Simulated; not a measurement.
Free-standing sheet of LuIBr, relaxed with PBE+D3(BJ):

```
CELL_PARAMETERS angstrom
3.84598 0.00000 0.00000
-1.92299 3.33072 0.00000
0.00000 0.00000 32.00000
ATOMIC_POSITIONS crystal
Lu 0.00000 0.00000 0.50251
Br 0.33333 0.66667 0.55898
I 0.33333 0.66667 0.43850
```

All runs: unnamed code, plane waves and PAW. First level: PBE+D3(BJ), scalar-relativistic. Settings: cutoff 420 eV, Γ-centred mesh 12×12×1 on the computed 3-atom cell, Gaussian smearing of 0.01 eV; collinear spin with starting moments 0.3 0.0 0.0 μB. No periodic images along c.

| Quantity | Value |
| --- | --- |
| Band gap on the sampled k points | 0.16 eV |
| Least direct gap | 0.82 eV |
| Ionisation potential from the Kohn-Sham band edge | 3.68 eV (top face), 3.48 eV (bottom face) |
| Electron affinity from the Kohn-Sham band edge | 3.52 eV (top face), 3.32 eV (bottom face) |
| Nature of the gap | between opposite spins; within one spin it is 1.22 eV (up) and 2.61 eV (down) at most |
| Moment | 1.00 μB per cell |

(1) What does PBE+D3(BJ) with spin-orbit coupling give at the same atoms (12×12×1 mesh, 420 eV, moments along c)?

The easy axis wasn't searched, and levels with spin-orbit coupling depend on the moments' direction.

The sheet is a generated trial structure of the 1H type, which may not exist. Gaps are read on the k points sampled, so a band crossing between them can be missed.

Answers

(1) Band gap on the sampled k points 0.12 eV; least direct gap 0.80 eV; ionisation potential from the Kohn-Sham band edge 3.64 eV (top face), 3.43 eV (bottom face); electron affinity from the Kohn-Sham band edge 3.52 eV (top face), 3.31 eV (bottom face).

Spin-orbit coupling narrows the gap by 0.04 eV: against the vacuum the valence top moves by +0.04 eV and the conduction bottom by 0.00 eV.

Wall times with 3 atoms in the input: PBE+D3(BJ) single point, 3.4 min; PBE+D3(BJ) single point with spin-orbit coupling, 8.1 min. They ran on 4 threads of Intel Xeon at 2.5 GHz (Skylake/Cascade Lake). Launch command: `dft run input.yaml --threads 4 --pin off --max-ram 10240MiB --backend cpu --events-out ev --progress --plain --runs-dir out`. This isn't a like-for-like benchmark. The hosts were shared, and the program was a development build.
